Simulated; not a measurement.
**LaTiO3 (element-swapped structure): how the settings move a single-point run**

Aim: see which settings change the result for LaTiO3 (element-swapped structure), by how much, and at what cost.

Computed with an electronic-structure code (reference: DFT r2SCAN, plane waves, PAW, scalar-relativistic, no spin polarisation, unless a step's input says otherwise).

**1. Starting point**

The structure is cubic, space group Pm-3m (No. 221). Conventional cell: a = 3.927 Å, b = 3.927 Å, c = 3.927 Å, α = 90.00°, β = 90.00°, γ = 90.00°. O (site symmetry 4/mmm) has 2 Ti at 1.96 Å and 4 La at 2.78 Å as nearest neighbours. Around Ti (site symmetry m-3m) lie 6 O at 1.96 Å. La (site symmetry m-3m) is surrounded by 12 O at 2.78 Å.

Structure file:

```cif
data_structure
_symmetry_space_group_name_H-M 'Pm-3m'
_symmetry_Int_Tables_number 221
_cell_length_a 3.9271
_cell_length_b 3.9271
_cell_length_c 3.9271
_cell_angle_alpha 90.000
_cell_angle_beta 90.000
_cell_angle_gamma 90.000
_cell_volume 60.56
loop_
_atom_site_label
_atom_site_type_symbol
_atom_site_symmetry_multiplicity
_atom_site_Wyckoff_symbol
_atom_site_fract_x
_atom_site_fract_y
_atom_site_fract_z
_atom_site_occupancy
O1 O 3 c 0.50000 0.50000 0.00000 1
Ti1 Ti 1 b 0.50000 0.50000 0.50000 1
La1 La 1 a 0.00000 0.00000 0.00000 1
```

**2. The reference run**

input.yaml reads:

```yaml
crystal:
  lattice:
    - [3.927092, 0.0, 0.0]
    - [0.0, 3.927092, 0.0]
    - [0.0, 0.0, 3.927092]
  atoms:
    - { symbol: O, position: [0.5, 0.5, 0.0] }
    - { symbol: O, position: [0.0, 0.5, 0.5] }
    - { symbol: O, position: [0.5, 0.0, 0.5] }
    - { symbol: Ti, position: [0.5, 0.5, 0.5] }
    - { symbol: La, position: [0.0, 0.0, 0.0] }
  symmetry: { tolerance: 0.0003 }
kpoints:
  mp_grid: { grid: [5, 5, 5], shift: [0, 0, 0] }
magnetization:
  spin_polarized: false
scf:
  occupations: { method: fermi_dirac }
hamiltonian:
  pseudopotentials: { kind: paw }
  xc: r2scan
basis:
  ecutwfc: 500
output:
  forces: true
  stress: true
  eigenvalues: true
```

Started as:

```console
dft run input.yaml --threads 1 --pin off --max-ram 2560MiB --backend cpu --events-out ev --progress --plain --runs-dir out
```

Output, cut to the lines that bear on the results:

```text
Warning: RAYON_NUM_THREADS=1 ignored (pool sized by the plan → 1); use --threads N
[...]
Pseudopotentials: kind: paw
Pseudopotential: O, paw, valence charge 6, recommended cutoff 500 eV (meta_gga), O.paw
Pseudopotential: Ti, paw, valence charge 12, recommended cutoff 500 eV (meta_gga), Ti.paw
Pseudopotential: La, paw, valence charge 11, recommended cutoff 500 eV (meta_gga), La.paw
Functional definition: r2SCAN
[...]
Crystal: 5 atoms, lattice volume = 60.564 Å³
Basis set: ecut = 500 eV, 1551 PW (Γ), exchange–correlation on 120×120×120 points (64 copies of the dense FFT grid, shifted against one another)
Bands: 26, of which v1, the nominal top of the filled ones, is band 21 counted from 1 (20 counted from 0)
Symmetry: 48 space group operations
Space group: Pm-3m (ITA 221), of the structure as read, at distance tolerance 1.2e-3 Å
k-points: 10 of 125
[...]
SCF iter   1: F=—  HF=-10484.271486 eV  |F-HF|=—  |Δ(HF+E_count)|=         —  Δρ=1.68e-2  dr2=2.24e-1  dr2_τ=2.42e-1  ethr=1.77e-3  ⟨swp⟩=4.0  Hψ=1038  notcnv=0
[...]
SCF iter   8: F=-10484.400562 eV  HF=-10484.400562 eV  |F-HF|=3.45e-8  |Δ(HF+E_count)|=   5.24e-7  Δρ=9.37e-6  dr2=7.00e-8  dr2_τ=5.36e-9  ethr=2.44e-10  ⟨swp⟩=4.2  Hψ=1251  notcnv=0
[...]
SCF converged after 8 iterations
Free energy (F): -10484.400562 eV
[...]
E sigma→0 (E₀):  -10484.350872 eV
Entropy (-TS):   -0.099379 eV (-19.876 meV/atom)
Fermi energy:    15.548918 eV
[...]
--- Forces (eV/Å), atoms counted from 1 ---
  atom   1  O      0.00000000    -0.00000000    -0.00000000
  atom   2  O      0.00000000     0.00000000     0.00000000
  atom   3  O      0.00000000    -0.00000000     0.00000000
  atom   4  Ti     0.00000000    -0.00000000     0.00000000
  atom   5  La    -0.00000000     0.00000000     0.00000000
[...]
--- Stress (GPa, compression-positive) ---
        1.315171      -0.000000       0.000000
       -0.000000       1.315171       0.000000
        0.000000       0.000000       1.315171
  P = ⅓ Tr σ = 1.3152 GPa (13.152 kbar)
--- Band table (eV; the first three rows and the last of 10) ---
  k-point 0: bands = ["-45.1980", "-20.4888", "-20.4888", "-20.4888", "-19.8496", "-6.6855", "-5.8334", "-5.8334", "-2.9979", "-2.9979", "-2.9979", "8.9125", "8.9125", "8.9125", "10.0106", "10.0106", "10.0106", "11.3179", "11.3179", "11.3179", "14.7445", "14.7445", "14.7445", "15.3757", [...]
[...]
```

Wall time 8.1 s (1 thread of AMD EPYC 7R43 (Zen 3), shared host); peak memory 0.51 GiB.

**3. Changing settings: occupations.method tetrahedron_uncorrected**

Changes to input.yaml since step 2:

```diff
@@ -17,3 +17,3 @@
 scf:
-  occupations: { method: fermi_dirac }
+  occupations: { method: tetrahedron_uncorrected }
 hamiltonian:
@@ -27 +27,5 @@
   eigenvalues: true
+  write_density: true
+  write_potential: true
+  elf: true
+  volumetric_format: npy
```

Started as:

```console
dft run input.yaml --threads 1 --pin off --max-ram 2560MiB --backend cpu --events-out ev --progress --plain --runs-dir out
```

Output, cut to the lines that bear on the results:

```text
Warning: RAYON_NUM_THREADS=1 ignored (pool sized by the plan → 1); use --threads N
band count auto-derived: 27 (N_el = 41.0; filled up to band 21; 26 by the electrons, moments and atoms)
[...]
[... 5 set-up lines as earlier in the session ...]
[...]
Crystal: 5 atoms, lattice volume = 60.564 Å³
Basis set: ecut = 500 eV, 1551 PW (Γ), exchange–correlation on 120×120×120 points (64 copies of the dense FFT grid, shifted against one another)
Bands: 27, of which v1, the nominal top of the filled ones, is band 21 counted from 1 (20 counted from 0)
[... 1 set-up line as earlier in the session ...]
[...]
SCF iter   9: F=-10484.274150 eV  HF=-10484.274150 eV  |F-HF|=1.22e-8  |Δ(HF+E_count)|=   5.64e-7  Δρ=4.00e-6  dr2=1.55e-8  dr2_τ=3.16e-10  ethr=2.44e-10  ⟨swp⟩=8.9  Hψ=1723  notcnv=0
[...]
SCF converged after 9 iterations
Free energy (F): -10484.274150 eV
[...]
E sigma→0 (E₀):  -10484.274150 eV
Entropy (-TS):   -0.007059 eV (-1.412 meV/atom)
Fermi energy:    15.662034 eV
[...]
--- Forces (eV/Å), atoms counted from 1 ---
  atom   1  O      0.00000000    -0.00000000     0.00000000
  atom   2  O      0.00000000     0.00000000    -0.00000000
  atom   3  O     -0.00000000    -0.00000000    -0.00000000
  atom   4  Ti     0.00000000     0.00000000     0.00000000
  atom   5  La    -0.00000000    -0.00000000    -0.00000000
[...]
--- Stress (GPa, compression-positive) ---
        1.549131       0.000000       0.000000
        0.000000       1.549131       0.000000
        0.000000       0.000000       1.549131
  P = ⅓ Tr σ = 1.5491 GPa (15.491 kbar)
--- Band table (eV; the first three rows and the last of 10) ---
[... band rows left out ...]
[...]
```

It took 8.8 s on 1 thread of AMD EPYC 7R43 (Zen 3), shared host; peak memory 0.51 GiB.

Changing the smearing moves the energy by +15.3 meV/atom (σ→0 values).

**4. Changed: dr2_threshold 1.0e-06**

Changes to input.yaml since step 2:

```diff
@@ -18,2 +18,3 @@
   occupations: { method: fermi_dirac }
+  convergence: { dr2_threshold: 1.0e-06 }
 hamiltonian:
```

Started as:

```console
dft run input.yaml --threads 1 --pin off --max-ram 2560MiB --backend cpu --events-out ev --progress --plain --runs-dir out
```

Output, cut to the lines that bear on the results:

```text
Warning: scf.convergence.dr2_threshold = 1e-6 eV is looser than this run's default, which is 1e-7 eV or tighter. The error in the forces grows as the threshold's square root, so leave the key out unless less accurate forces are enough
Warning: output.stress: scf.convergence.dr2_threshold = 1e-6 eV is looser than the 5e-10 eV advised for a printed stress (1e-10 eV for each atom of the cell: 5). What an SCF threshold leaves in a stress goes as its square root, and in the free energy as the threshold itself, and one [...]
Warning: RAYON_NUM_THREADS=1 ignored (pool sized by the plan → 1); use --threads N
[...]
[... 5 set-up lines as earlier in the session ...]
[...]
Crystal: 5 atoms, lattice volume = 60.564 Å³
Basis set: ecut = 500 eV, 1551 PW (Γ), exchange–correlation on 120×120×120 points (64 copies of the dense FFT grid, shifted against one another)
[...]
[... 2 set-up lines as earlier in the session ...]
k-points: 10 of 125
[...]
SCF iter   1: F=—  HF=-10484.271486 eV  |F-HF|=—  |Δ(HF+E_count)|=         —  Δρ=1.68e-2  dr2=2.24e-1  dr2_τ=2.42e-1  ethr=1.77e-3  ⟨swp⟩=4.0  Hψ=1038  notcnv=0
[...]
SCF iter   8: F=-10484.400562 eV  HF=-10484.400562 eV  |F-HF|=3.65e-8  |Δ(HF+E_count)|=   5.22e-7  Δρ=9.46e-6  dr2=7.21e-8  dr2_τ=5.32e-9  ethr=2.44e-9  ⟨swp⟩=3.0  Hψ=1054  notcnv=0
[...]
SCF converged after 8 iterations
Free energy (F): -10484.400562 eV
[...]
E sigma→0 (E₀):  -10484.350872 eV
Entropy (-TS):   -0.099379 eV (-19.876 meV/atom)
Fermi energy:    15.548917 eV
[...]
--- Forces (eV/Å), atoms counted from 1 ---
  atom   1  O      0.00000000     0.00000000     0.00000000
  atom   2  O      0.00000000     0.00000000     0.00000000
  atom   3  O      0.00000000    -0.00000000     0.00000000
  atom   4  Ti     0.00000000     0.00000000     0.00000000
  atom   5  La    -0.00000000    -0.00000000    -0.00000000
[...]
--- Stress (GPa, compression-positive) ---
        1.315167       0.000000       0.000000
        0.000000       1.315167       0.000000
        0.000000       0.000000       1.315167
  P = ⅓ Tr σ = 1.3152 GPa (13.152 kbar)
--- Band table (eV; the first three rows and the last of 10) ---
[... band rows left out ...]
[...]
```

Wall time 7.8 s (1 thread of AMD EPYC 7R43 (Zen 3), shared host); peak memory 0.49 GiB.

Energy and cycle count are those of the reference, so the change (convergence setting) left the result and the number of cycles as they were.

**5. Changed: lower_state_search light**

Changes to input.yaml since step 2:

```diff
@@ -18,2 +18,3 @@
   occupations: { method: fermi_dirac }
+  lower_state_search: light
 hamiltonian:
```

Started as:

```console
dft run input.yaml --threads 1 --pin off --max-ram 2560MiB --backend cpu --events-out ev --progress --plain --runs-dir out
```

Output, cut to the lines that bear on the results:

```text
Warning: RAYON_NUM_THREADS=1 ignored (pool sized by the plan → 1); use --threads N
[...]
[... 5 set-up lines as earlier in the session ...]
[...]
Crystal: 5 atoms, lattice volume = 60.564 Å³
Basis set: ecut = 500 eV, 1551 PW (Γ), exchange–correlation on 120×120×120 points (64 copies of the dense FFT grid, shifted against one another)
Bands: 26, of which v1, the nominal top of the filled ones, is band 21 counted from 1 (20 counted from 0)
[... 2 set-up lines as earlier in the session ...]
k-points: 10 of 125
[...]
SCF iter   8: F=-10484.400562 eV  HF=-10484.400562 eV  |F-HF|=3.45e-8  |Δ(HF+E_count)|=   5.24e-7  Δρ=9.37e-6  dr2=7.00e-8  dr2_τ=5.36e-9  ethr=2.44e-10  ⟨swp⟩=4.2  Hψ=1251  notcnv=0
[...]
SCF converged after 8 iterations
Free energy (F): -10484.400562 eV
[...]
E sigma→0 (E₀):  -10484.350872 eV
Entropy (-TS):   -0.099379 eV (-19.876 meV/atom)
Fermi energy:    15.548918 eV
[...]
--- Forces (eV/Å), atoms counted from 1 ---
  atom   1  O      0.00000000    -0.00000000    -0.00000000
  atom   2  O      0.00000000     0.00000000     0.00000000
  atom   3  O      0.00000000    -0.00000000     0.00000000
  atom   4  Ti     0.00000000    -0.00000000     0.00000000
  atom   5  La    -0.00000000     0.00000000     0.00000000
[...]
--- Stress (GPa, compression-positive) ---
        1.315171      -0.000000       0.000000
       -0.000000       1.315171       0.000000
        0.000000       0.000000       1.315171
  P = ⅓ Tr σ = 1.3152 GPa (13.152 kbar)
--- Band table (eV; the first three rows and the last of 10) ---
[... band rows left out ...]
[...]
```

Wall time 7 s (1 thread of AMD EPYC 7R43 (Zen 3), shared host); peak memory 0.5 GiB.

The changed input (search for lower states) leaves the energy the same to the digits printed.

**6. A run with other settings**

Changes to input.yaml since step 2:

```diff
@@ -6,3 +6,3 @@
   atoms:
-    - { symbol: O, position: [0.5, 0.5, 0.0] }
+    - { symbol: O, position: [0.5, 0.5, 0.0], spin: 2.0 }
     - { symbol: O, position: [0.0, 0.5, 0.5] }
@@ -14,6 +14,5 @@
   mp_grid: { grid: [5, 5, 5], shift: [0, 0, 0] }
-magnetization:
-  spin_polarized: false
 scf:
   occupations: { method: fermi_dirac }
+  max_iter: 50
 hamiltonian:
```

Started as:

```console
dft run input.yaml --threads 1 --pin off --max-ram 2560MiB --backend cpu --events-out ev --progress --plain --runs-dir out
```

Output:

```text
Error: inconsistent input (magnetization.spin_polarized): false but per-atom `spin:`, `per_species`, `initial_magnetization`, `magnetic_field`, or `spin_locking` is set
```

Run time: 0.07 s. Hardware: 1 thread of AMD EPYC 7R43 (Zen 3), shared host; peak memory 0.06 GiB.

**7. Reading the log**

Nothing was computed: the input was turned down at the start. Its message: «inconsistent input (magnetization.spin_polarized): false but per-atom `spin:`, `per_species`, `initial_magnetization`, `magnetic_field`, or `spin_locking` is set»

Look at the input: magnetization.spin_polarized is missing. The atoms carry spins in the input while the run has one spin channel.

What to do: switch spin polarisation on, or remove the moments.

**8. Comparison**

| run | ending | energy change | pressure (GPa) | gap (eV) | force (eV/Å) | cycles | time |
| --- | --- | --- | --- | --- | --- | --- | --- |
| reference | converged | 0 | 1.3 | 0.00 | 0.00 | 8 | 8.1 s |
| 1: occupations.method tetrahedron_uncorrected | converged | +15.3 meV/atom (σ→0) | 1.5 | 0.00 | 0.00 | 9 | 8.8 s |
| 2: dr2_threshold 1.0e-06 | converged | 0.0 meV/atom | 1.3 | 0.00 | 0.00 | 8 | 7.8 s |
| 3: lower_state_search light | converged | 0.0 meV/atom | 1.3 | 0.00 | 0.00 | 8 | 7 s |
| 4: starting moments, spin_polarized left out | refused | - | - | - | - | - | 0.07 s |

Times don't compare one to one where runs were asked for different outputs or read a saved state (see the inputs); cycles may leave out searches for a lower state.

Residual by cycle in the longest SCF loop of each run; runs are numbered as in the table. The quantity is the density residual dr2, in eV.

| cycle | reference | run 1 | run 2 | run 3 |
| --- | --- | --- | --- | --- |
| 1 | 0.224 | 0.215 | 0.224 | 0.224 |
| 2 | 0.0406 | 0.0383 | 0.0406 | 0.0406 |
| 3 | 0.00328 | 0.00308 | 0.00328 | 0.00328 |
| 4 | 0.00135 | 0.00183 | 0.00135 | 0.00135 |
| 5 | 6.5e-5 | 7.7e-5 | 6.5e-5 | 6.5e-5 |
| 6 | 7.1e-6 | 1.2e-5 | 7.1e-6 | 7.1e-6 |
| 7 | 2.7e-6 | 4.1e-6 | 2.7e-6 | 2.7e-6 |
| 8 | 7.0e-8 | 3.5e-7 | 7.2e-8 | 7.0e-8 |
| 9 | - | 1.5e-8 | - | - |

The pressure spans 1.3 to 1.5 GPa over the reference and the converged variants. The reference leaves spin out although Ti can carry a moment, so its state need not be the lowest. 1 of the 4 altered inputs did not end normally.

The reference is no final answer either: its mesh is coarse for a cell with so small a gap or none; the structure is made up and not relaxed.
